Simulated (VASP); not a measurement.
# Ce (Im-3m) in VASP: electric field gradients with PBE

Aim: the electric field gradients of Ce with PBE.

Everything below comes from runs of VASP 6.6.1. Logs are shortened: lines on timing, memory, paths and dates and some standing lists are left out, and cuts for length are marked.

## 1. Starting point

The structure is cubic, space group Im-3m (No. 229). The conventional cell has a = 3.796 Å, b = 3.796 Å, c = 3.796 Å, α = 90.00°, β = 90.00°, γ = 90.00°. Ce (site symmetry m-3m) is surrounded by 8 Ce at 3.29 Å.

This isn't the form of Ce at room conditions, which is fcc.

## 2. Electric field gradients, PBE, collinear spin, typed start

File INCAR:

```
SYSTEM = Ce
PREC = Accurate
ENCUT = 520
EDIFF = 1E-8
ISMEAR = -1
SIGMA = 0.05
LREAL = .FALSE.
LASPH = .TRUE.
NELM = 150
ALGO = Normal
ISIF = 2
LWAVE = .FALSE.
LCHARG = .FALSE.
ISPIN = 2
MAGMOM = 1
LORBIT = 11
LMAXMIX = 6
GGA = PE
LEFG = .TRUE.
NBANDS = 16
```

File KPOINTS:

```
Automatic mesh
0
G
  14 14 14
  0 0 0
```

File POSCAR:

```
Ce
1.0
   -1.8980385343      1.8980385343      1.8980385343
    1.8980385343     -1.8980385343      1.8980385343
    1.8980385343      1.8980385343     -1.8980385343
Ce
1
Direct
    0.0000000000      0.0000000000      0.0000000000
```

Potentials or basis: VASP PAW PBE potentials, release 64 (Ce).

Started as:

```
$ cat potpaw_PBE.64/Ce/POTCAR > POTCAR
$ mpirun -np 1 vasp_std > vasp.out
```

OUTCAR:

```text
SYSTEM = Ce
   PREC = Accurate
   ENCUT = 520
   EDIFF = 1E-8
   ISMEAR = -1
   LREAL = .FALSE.
   LASPH = .TRUE.
   NELM = 150
   ISIF = 2
   ISPIN = 2
   LORBIT = 11
   GGA = PE

 ion  position               nearest neighbor table
   1  0.000  0.000  0.000-

  LATTYP: Found a body centered cubic cell.
 ALAT       =     3.7960770686

  Lattice vectors:

 A1 = (  -1.8980385343,   1.8980385343,   1.8980385343)
 A2 = (   1.8980385343,  -1.8980385343,   1.8980385343)
 A3 = (   1.8980385343,   1.8980385343,  -1.8980385343)

Analysis of symmetry for initial positions (statically):
=====================================================================
 Subroutine PRICEL returns:
 Original cell was already a primitive cell.

 Routine SETGRP: Setting up the symmetry group for a
 body centered cubic supercell.

 Subroutine GETGRP returns: Found 48 space group operations
 (whereof 48 operations were pure point group operations)
 out of a pool of 48 trial point group operations.

The static configuration has the point symmetry O_h .

Analysis of symmetry for dynamics (positions and initial velocities):
=====================================================================
 Subroutine PRICEL returns:
 Original cell was already a primitive cell.

 Routine SETGRP: Setting up the symmetry group for a
 body centered cubic supercell.

 Subroutine GETGRP returns: Found 48 space group operations
 (whereof 48 operations were pure point group operations)
 out of a pool of 48 trial point group operations.

The dynamic configuration has the point symmetry O_h .

Analysis of structural, dynamic, and magnetic symmetry:
=====================================================================
 Subroutine PRICEL returns:
 Original cell was already a primitive cell.

 Routine SETGRP: Setting up the symmetry group for a
 body centered cubic supercell.

 Subroutine GETGRP returns: Found 48 space group operations
 (whereof 48 operations were pure point group operations)
 out of a pool of 48 trial point group operations.

The overall configuration has the point symmetry O_h .

 Subroutine INISYM returns: Found 48 space group operations
 (whereof 48 operations are pure point group operations),
 and found     1 'primitive' translations

[... 151 lines left out ...]
      1     -25.7411      1.00000
      2      -7.0305      1.00000
      3      -7.0305      1.00000
      4      -7.0305      1.00000
      5       6.0779      1.00000
      6       9.0198      0.10005
[... 435 lines left out ...]
      5       7.9603      1.00000
      6       9.0050      0.13020
[... 8 lines left out ...]
     15      14.4985      0.00000
     16      15.1156      0.00000

 [... further k-points ...]

 spin component 2

 k-point     1 :       0.0000    0.0000    0.0000
  band No.  band energies     occupation
      1     -25.7411      1.00000
      2      -7.0305      1.00000
      3      -7.0305      1.00000
      4      -7.0305      1.00000
      5       6.0779      1.00000
      6       9.0199      0.10004
[... 435 lines left out ...]
      5       7.9603      1.00000
      6       9.0050      0.13019
[... 8 lines left out ...]
     15      14.4985      0.00000
     16      15.1156      0.00000

 [... further k-points ...]

------------------------ aborting loop because EDIFF is reached ----------------------------------------

  FORCE on cell =-STRESS in cart. coord.  units (eV):
  Direction    XX          YY          ZZ          XY          YZ          ZX
  --------------------------------------------------------------------------------------
  -------------------------------------------------------------------------------------
  Total       -0.0282917     -0.0282917     -0.0282917     -0.0000000      0.0000000      0.0000000
  in kB       -1.6572776     -1.6572776     -1.6572776     -0.0000000      0.0000000      0.0000000
  external PRESSURE =      -1.6572776 kB  Pullay stress =       0.0000000 kB

 VOLUME and BASIS-vectors are now :
 -----------------------------------------------------------------------------
  energy-cutoff  :      520.00
  volume of cell :       27.35
      direct lattice vectors                 reciprocal lattice vectors
    -1.898038534  1.898038534  1.898038534     0.000000000  0.263429847  0.263429847
     1.898038534 -1.898038534  1.898038534     0.263429847  0.000000000  0.263429847
     1.898038534  1.898038534 -1.898038534     0.263429847  0.263429847  0.000000000

 POSITION                                       TOTAL-FORCE (eV/Angst)
 -----------------------------------------------------------------------------------
      0.00000      0.00000      0.00000         0.000000      0.000000      0.000000
 -----------------------------------------------------------------------------------
    total drift:                                0.000000     -0.000000     -0.000000

  FREE ENERGIE OF THE ION-ELECTRON SYSTEM (eV)
  ---------------------------------------------------
  free  energy   TOTEN  =        -5.7146202131 eV

  energy  without entropy=       -5.6804089414  energy(sigma->0) =       -5.69751458

 Electric field gradients (V/A^2)
---------------------------------------------------------------------
 ion       V_xx      V_yy      V_zz      V_xy      V_xz      V_yz
---------------------------------------------------------------------
   1      -0.000     0.000    -0.000     0.000     0.000     0.000
---------------------------------------------------------------------

 Electric field gradients after diagonalization (V/A^2)
 (convention: |V_zz| > |V_xx| > |V_yy|)
----------------------------------------------------------------------
 ion       V_xx      V_yy      V_zz     asymmetry (V_yy - V_xx)/ V_zz
----------------------------------------------------------------------
   1      -0.000    -0.000     0.000       0.002
----------------------------------------------------------------------

           NMR quadrupolar parameters

 Cq : quadrupolar parameter    Cq=e*Q*V_zz/h
 eta: asymmetry parameters     (V_yy - V_xx)/ V_zz
 Q  : nuclear electric quadrupole moment in mb (millibarn)
----------------------------------------------------------------------
 ion       Cq(MHz)       eta       Q (mb)
----------------------------------------------------------------------
   1       0.000       0.002       1.000
----------------------------------------------------------------------

 total charge

# of ion       s       p       d       f       tot
--------------------------------------------------
    1        2.084   5.568   1.258   0.976   9.886

 magnetization (x)

# of ion       s       p       d       f       tot
--------------------------------------------------
    1       -0.000  -0.000   0.000   0.000  -0.000
```

OSZICAR:

```text
N       E                     dE             d eps       ncg     rms          rms(c)
DAV:   1     0.869894308477E+02    0.86989E+02   -0.48030E+03  6864   0.916E+02
DAV:   2     0.309341646281E+00   -0.86680E+02   -0.72645E+02  8368   0.154E+02
DAV:   3    -0.614418431682E+01   -0.64535E+01   -0.62888E+01  7576   0.560E+01
[... 15 lines left out ...]
DAV:  19    -0.571461988175E+01   -0.19717E-06   -0.16045E-07 10176   0.282E-03    0.367E-03
DAV:  20    -0.571462012957E+01   -0.24782E-06   -0.45329E-07  9568   0.607E-03    0.211E-03
DAV:  21    -0.571462018853E+01   -0.58960E-07   -0.16008E-07 10576   0.326E-03    0.891E-04
DAV:  22    -0.571462020551E+01   -0.16980E-07   -0.51831E-08  7440   0.199E-03    0.168E-04
DAV:  23    -0.571462021313E+01   -0.76157E-08   -0.25589E-09  3424   0.381E-04
   1 F= -.57146202E+01 E0= -.56975146E+01  d E =-.342113E-01  mag=    -0.0000
```

It took 47 s on 1 thread of Intel Xeon 6975P-C (Granite Rapids), shared host; peak memory 0.21 GiB.

Results:

| Item | Value |
| --- | --- |
| Free energy | -5.7146 eV |
| Pressure | -0.2 GPa |
| Band gap on the k mesh | none (metal or under the smearing width) |
| Net moment | 0.00 μB per cell |
| Valence electrons inside the program's atomic spheres | Ce 9.89 |

Levels at points of the mesh, in eV from the Fermi level:
Spin up:
| k point | band 3 | band 4 | band 5 | band 6 | band 7 | band 8 | band 9 | band 10 |
| --- | --- | --- | --- | --- | --- | --- | --- | --- |
| (0.00, 0.00, 0.00) | -15.94 | -15.94 | -2.83 | 0.11 | 0.11 | 0.11 | 0.96 | 0.96 |
| (0.50, 0.00, 0.00) | -16.74 | -16.00 | -2.14 | -0.38 | 0.17 | 0.39 | 0.54 | 0.79 |
| (0.50, 0.50, 0.50) | -17.66 | -17.66 | -2.62 | -2.62 | 0.28 | 0.57 | 0.57 | 0.57 |
Spin down:
| k point | band 2 | band 3 | band 4 | band 5 | band 6 | band 7 | band 8 | band 9 | band 10 | band 11 |
| --- | --- | --- | --- | --- | --- | --- | --- | --- | --- | --- |
| (0.00, 0.00, 0.00) | -15.94 | -15.94 | -15.94 | -2.83 | 0.11 | 0.11 | 0.11 | 0.96 | 0.96 | 0.96 |
| (0.50, 0.00, 0.00) | -18.54 | -16.74 | -16.00 | -2.14 | -0.38 | 0.17 | 0.39 | 0.54 | 0.79 | 0.89 |
| (0.50, 0.50, 0.50) | -17.66 | -17.66 | -17.66 | -2.62 | -2.62 | 0.28 | 0.57 | 0.57 | 0.57 | 1.00 |

Electric field gradients, principal values (V/Å²):
| atom | Vxx | Vyy | Vzz |
| --- | --- | --- | --- |
| 1 Ce | 0.000 | 0.000 | 0.000 |

Caveat: the magnetic or orbital state may not be the lowest; spin-orbit coupling is left out, which moves the levels of the heavy elements.
